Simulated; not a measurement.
This log comes from an electronic-structure code, run on Bi2Se2S (tetradymite). The cell was relaxed beforehand with r2SCAN+rVV10.

The cell:
```
Bi Se S
1.0
     2.04757    1.18216    9.63149
    -2.04757    1.18216    9.63149
     0.00000   -2.36433    9.63149
Bi Se S
2 2 1
Cartesian
  0.0000 0.0000 11.4522
  0.0000 0.0000 17.4423
  0.0000 0.0000 6.2312
  0.0000 0.0000 22.6633
  0.0000 0.0000 0.0000
```

Abridged output:
```
Pseudopotential: Bi, paw, valence charge 15, recommended cutoff 420 eV (normal)
Pseudopotential: Se, paw, valence charge 16, recommended cutoff 420 eV (normal)
Pseudopotential: S, paw, valence charge 6, recommended cutoff 420 eV (normal)
Functional definition: PBE
Crystal: 5 atoms, lattice volume = 139.882 Å³
Basis set: ecut = 420 eV, 2727 PW (Γ)
Bands: 41, of which v1, the nominal top of the filled ones, is band 34 counted from 1 (33 counted from 0)
Symmetry: 12 space group operations
k-points: 68 of 216 (irreducible under 2 space group operations, time reversal used)
preconditioner: auto → Resta (q_TF=auto, 2.419 Å⁻¹)  ε∞=4.4  [insulator: Δε(μ)=0.328 eV  ℏωp=16.6 eV]
SCF converged after 10 iterations
Free energy (F): -36635.224462 eV
Fermi energy:    8.414196 eV
--- Dielectric response (ions clamped): 3 representative field directions + reference, inside a basis on a mesh of 1000 k-points ---
  ε∞ (high-frequency dielectric tensor):
       18.686859     0.000000     0.000000
        0.000000    18.686859     0.000000
        0.000000     0.000000    12.097319
  Born effective charges Z* (e; rows j = field, columns β = displacement):
    site 0:
         6.11504    0.00000    0.00000
         0.00000    6.11504    0.00000
         0.00000    0.00000    2.31120
    site 1:
         6.11504    0.00000    0.00000
         0.00000    6.11504    0.00000
         0.00000    0.00000    2.31120
    site 2:
        -3.66010    0.00000    0.00000
         0.00000   -3.66010    0.00000
         0.00000    0.00000   -0.74759
    site 3:
        -3.66010    0.00000    0.00000
         0.00000   -3.66010    0.00000
         0.00000    0.00000   -0.74759
    site 4:
        -4.90987    0.00000    0.00000
         0.00000   -4.90987    0.00000
         0.00000    0.00000   -3.12722
  ε∞ is read to err by 8.8e-2, Z* by 4.7e-2 e
```

Task: What input produced it? Give the YAML.

Result:
```yaml
crystal:
  # lattice and atoms as above
kpoints:
  mp_grid: { grid: [6, 6, 6] }
hamiltonian:
  xc: pbe
scf:
  occupations: { method: fixed }
dielectric: {}
```
A response with clamped ions alone is the dielectric block. This is the file that was run; thresholds and some counts can't be read off the log exactly.

Task: It ran on 1 × NVIDIA H100 80GB HBM3 with 2 threads of AMD EPYC 7R13 Processor (Zen 3), with other jobs on the host, load about 2.5 per core. About how long did it take, and what peak of host memory did it reach?

Result: About 2.7 min, with a peak of 4.2 GiB.

The cell comes from a prototype generator: it can be a known phase or a hypothetical one. Spin polarisation is off.

For a response run the program warns that the ground state's bands aren't all converged, so ε∞ carries an extra error.
